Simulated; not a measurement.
Two states of VO

```xyz
4
Lattice="2.2259 2.2259 0.0000 -2.2259 2.2259 0.0000 0.0000 0.0000 4.4519" Properties=species:S:1:pos:R:3 pbc="T T T"
V     0.0000    0.0000    0.0000
V     0.0000    2.2259    2.2259
O     0.0000    0.0000    2.2259
O     0.0000    2.2259    0.0000
```

Method: PBE, with U_eff = 3.41 eV on V d (all-electron-ortho-atomic projectors); PAW, plane waves to 420 eV, 7×7×5 Γ-centred mesh, fermi-dirac occupations (width 0.0339 eV), atoms fixed.

State A: V1 down, V2 up (collinear spin). State B: V1 up, V2 up (collinear spin).

Compare the two self-consistent states.

State A is lower by 99.1 meV an atom at zero smearing.

```
state  free energy (meV/atom)  largest moment in a small sphere (μB)  net moment (μB/cell)  gap on mesh (eV)  pressure (GPa)  largest force (eV/Å)
    A                     0.0                                   2.29                  0.00              2.03            -4.1                  0.00
    B                    99.1                                   2.34                  6.00              1.25             0.5                  0.00
```

Origin: a known structure type with other elements, at an estimated volume, so it need not be a known compound. Caveats: an odd or shifted mesh can miss the band edges, so this level's true gap may be smaller.

Run times: of two timed runs behind this (inputs of 4 atoms), the shorter needed 40 s of wall time and the longer 1.8 min, on one thread (processor not recorded). The program was a development build.
